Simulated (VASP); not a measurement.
# PtS₂, relaxation with set parts of the cell free: which settings are enough?

PtS₂, sheet, 3 atoms in the cell. PBE, constrained relaxation; PAW potentials S, Pt (PBE set). VASP 6.6.1.

Wanted: in-plane lengths a, b within 0.2 %.

The series start from Vacuum (Å): 12; Cutoff ENCUT (eV): 350; k mesh: 6 × 6 × 1; EDIFFG: -0.01. Each series keeps the choices made before it, and each single choice may use up half of a tolerance. Times cover all steps of a run.

## Vacuum (Å)

| Vacuum (Å) | In-plane lengths a, b, largest deviation against the largest value | Time (s) |
|---|---|---|
| 8 | 0.0039 % | 49 |
| 12 | 0.0025 % | 84 |
| 16 | 0.0045 % | 109 |
| 20 (reference) | 0 % | 151 |

## Cutoff ENCUT (eV)

| Cutoff ENCUT (eV) | In-plane lengths a, b, largest deviation against the largest value | Time (s) |
|---|---|---|
| 250 | 0.76 % | 42 |
| 300 | 0.19 % | 35 |
| 350 | 0.069 % | 49 |
| 400 | 0.0031 % | 58 |
| 450 (reference) | 0 % | 100 |

## k mesh

| k mesh | In-plane lengths a, b, largest deviation against the largest value | Time (s) |
|---|---|---|
| 3 × 3 × 1 | 0.11 % | 34 |
| 4 × 4 × 1 | 0.032 % | 44 |
| 6 × 6 × 1 | 0.038 % | 49 |
| 7 × 7 × 1 | 0.01 % | 54 |
| 10 × 10 × 1 (reference) | 0 % | 102 |

## EDIFFG

| EDIFFG | In-plane lengths a, b, largest deviation against the largest value | Time (s) |
|---|---|---|
| -0.05 | 0.033 % | 31 |
| -0.02 | 0.042 % | 28 |
| -0.01 | 0 % | 44 |
| -0.005 (reference) | 0 % | 34 |

## Question

The rows run from the loosest to the tightest. For each series: choose the loosest value from which every tighter one stays within half of the tolerance.

## Answer

- Vacuum (Å): 8
- Cutoff ENCUT (eV): 350
- k mesh: 4 × 4 × 1
- EDIFFG: -0.05

## All choices together

| Input | In-plane lengths a, b, largest deviation against the largest value | Time (s) |
|---|---|---|
| cell relaxed without constraints, so the vacuum is free to shrink (naive) | crashed | 240 |
| chosen settings | 0.09 % | 31 |
| reference settings throughout | 0 % | 512 |

The tolerance is met.

Values of the reference run: In-plane lengths a, b: 3.571, 3.571 Å.

## The input

INCAR.step1:
```
PREC = Accurate
ENCUT = 350
EDIFF = 1E-7
ISMEAR = 0
SIGMA = 0.05
LREAL = False
LASPH = True
NELM = 100
ALGO = Normal
LWAVE = False
LCHARG = False
IBRION = 2
NSW = 50
ISIF = 3
EDIFFG = -0.05
POTIM = 0.5
LATTICE_CONSTRAINTS = .TRUE. .TRUE. .FALSE.
ISYM = 0
KPAR = 2
```

INCAR.step3:
```
PREC = Accurate
ENCUT = 350
EDIFF = 1E-7
ISMEAR = 0
SIGMA = 0.05
LREAL = False
LASPH = True
NELM = 100
ALGO = Normal
LWAVE = False
LCHARG = False
NSW = 0
ISIF = 2
ISYM = 0
KPAR = 2
```

KPOINTS:
```
Automatic mesh
0
Gamma
  4 4 1
  0 0 0
```

POSCAR.step1:
```
PtS2
1.0
    3.6140640000      0.0000000000      0.0000000000
    1.8070320000      3.1298710000      0.0000000000
    0.0000000000      0.0000000000     10.2903040000
S Pt
2 1
Direct
    0.0053030000      0.0003930000      0.3887331900
    0.6609080000      0.6676900000      0.6113023500
    0.3337890000      0.3319170000      0.4999644600
```

POSCAR.step3:
```
PtS2
1.0
    3.5700889065     -0.0028140094      0.0000000000
    1.7826058332      3.0900769760      0.0000000000
    0.0000000000      0.0000000000     10.2903040000
S Pt
2 1
Direct
    0.0000503606      0.0000247810      0.3802762626
    0.6665175027      0.6668105414      0.6197307168
    0.3334321367      0.3331646777      0.4999930206
```

Commands (each step's output is kept before the next begins):
```
cat potpaw_PBE.64/S/POTCAR potpaw_PBE.64/Pt/POTCAR > POTCAR
cp INCAR.step1 INCAR
cp POSCAR.step1 POSCAR
mpirun -np 4 vasp_std > vasp.out
cp CONTCAR POSCAR
mpirun -np 4 vasp_std > vasp.out
# POSCAR: the CONTCAR of the step before
cp INCAR.step3 INCAR
cp POSCAR.step3 POSCAR
mpirun -np 4 vasp_std > vasp.out
```

The chosen input took VASP 6.6.1 31 s on 4 cores (Intel Xeon 6975P-C (Granite Rapids)), a shared host.
